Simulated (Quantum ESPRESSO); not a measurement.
Runs of Quantum ESPRESSO 7.5 on CrN. Symmetry: Pm-3m, No. 221, cubic system. Conventional cell: a = 2.606 Å, b = 2.606 Å, c = 2.606 Å, α = 90.00°, β = 90.00°, γ = 90.00°. Cr (site symmetry m-3m) is surrounded by 8 N at 2.26 Å. Around N (site symmetry m-3m) lie 8 Cr at 2.26 Å. The cell comes from a database or a generator and needn't be the stable form of this composition.

```csv
level,form of the LDA correlation,gap on the mesh (eV),pressure (GPa),moment (μB)
PW91+U,-,none,(a),0.00
revPBE+U,-,none,(b),0.00
PBEsol+U,-,none,0.4,0.00
RPBE+U,-,none,18.4,0.00
LDA+U,PW92,none,-10.3,0.00
```

Alike in all rows: task single point; potentials or basis PseudoDojo 0.4.1 SR LDA stringent; spin collinear, antiferromagnetic start; Cr d U = 3 eV; cell as given; k mesh 4 × 4 × 4; cutoff (eV) 1633; smearing gaussian 0.05 eV; the mesh is coarse, so values aren't converged.

**Question.** Fill in the values left out.

**Answer.** (a) 11.8; (b) 16.7.

Caveats: all runs use coarse meshes; the potentials were made for another functional, which shifts forces and pressure (some runs).

A gap of «none» marks a metal or a gap under the smearing width.

Runs at the PBE level aren't shown here.

Wall time of the runs with 4 atoms in the input: LDA+U single point, 27 s; RPBE+U single point, 29 s; PBEsol+U single point, 29 s; PW91+U single point, 30 s; revPBE+U single point, 30 s. They ran on 2 MPI ranks of Arm Neoverse V2. The times give a sense of scale, and aren't a controlled comparison. The hosts were shared with other jobs.
